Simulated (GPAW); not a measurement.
A calculation with GPAW 26.7.0 of HgS (native input, Cartesian positions):

run.py

```python
from ase.io import read
from gpaw import PW
from gpaw.dft import DFT

atoms = read('HgS.xyz')

dft = DFT(atoms,
          mode=PW(600),
          xc='PBE',
          kpts={'size': (8, 8, 8), 'gamma': True},
          occupations={'name': 'fermi-dirac', 'width': 0.05},
          nbands=18,
          convergence={'density': 1e-05, 'energy': 1e-05},
          maxiter=150,
          txt='gpaw.txt')
print(f'Energy: {dft.calculate_energy():.6f} eV')
print('Forces (eV/A):')
print(dft.calculate_forces().round(4))
print('Stress (eV/A^3):', dft.calculate_stress().round(6))
dft.write_gpw_file('gs.gpw')
```

HgS.xyz

```xyz
2
Lattice="3.8423687367 0.0000000000 0.0000000000 -1.9211843683 3.3275889367 0.0000000000 0.0000000000 0.0000000000 3.4917800000" Properties=species:S:1:pos:R:3 pbc="T T T"
Hg     0.0000000000      0.0000000000      0.0000000000
S     -0.0000000002      2.2183926246      1.7458900000
```

Potentials or basis: GPAW PAW data sets (gpaw-data 1.2.1), pw.

Command:

```bash
$ OMP_NUM_THREADS=1 python run.py
```

The cell was built by a generator and needn't be a form met in nature.

Write the same calculation in another form: ASE script, structure typed inline.

As run:

Contents of run.py:

```python
from ase import Atoms
from ase.dft.bandgap import bandgap
from ase.io import write
from ase.units import Bohr, GPa
from gpaw import GPAW, PW
from gpaw.elf import elf_from_dft_calculation

atoms = Atoms(['Hg', 'S'],
              cell=[[3.8423687367, 0.0, 0.0],
                    [-1.9211843683, 3.3275889367, 0.0],
                    [0.0, 0.0, 3.49178]],
              scaled_positions=[[0.0, 0.0, 0.0],
                                [0.3333333333, 0.6666666667, 0.5]],
              pbc=True)

calc = GPAW(mode=PW(600),
            xc='PBE',
            kpts={'size': (8, 8, 8), 'gamma': True},
            occupations={'name': 'fermi-dirac', 'width': 0.05},
            nbands=18,
            convergence={'density': 1e-05, 'energy': 1e-05},
            maxiter=150,
            txt='gpaw.txt')
atoms.calc = calc
energy = atoms.get_potential_energy()
forces = atoms.get_forces()
stress = atoms.get_stress()
calc.write('gs.gpw')
write('result.traj', atoms)
print(f'Energy: {energy:.6f} eV')
print('Forces (eV/A):')
print(forces.round(4))
print('Stress (GPa):', (stress / GPa).round(3))
print('Fermi level:', round(calc.get_fermi_level(), 4), 'eV')
print(f'Gap: {bandgap(calc)[0]:.4f} eV, direct: {bandgap(calc, direct=True)[0]:.4f} eV')

# fields on the real-space grid
write('density.cube', atoms, data=calc.get_pseudo_density() * Bohr**3)
write('potential.cube', atoms, data=calc.get_electrostatic_potential())
write('elf.cube', atoms, data=elf_from_dft_calculation(calc).data)
```

Potentials or basis: GPAW PAW data sets (gpaw-data 1.2.1), pw.

The run is started by

```bash
$ OMP_NUM_THREADS=1 python run.py
```

Both were run:

|  | native input, Cartesian positions | ASE script, structure typed inline |
| --- | --- | --- |
| Pressure | 0.3 GPa | 0.3 GPa |
| Band gap on the k mesh | none (metal or under the smearing width) | none (metal or under the smearing width) |

Keys that steer only the numerical path or the files written may differ.

Of two timed runs behind this (PBE single point; inputs of 2 atoms), the shorter needed 12 s of wall time and the longer 13 s, on one thread of Intel Xeon 6975P-C (Granite Rapids). The hosts were shared with other jobs, which can slow a run.
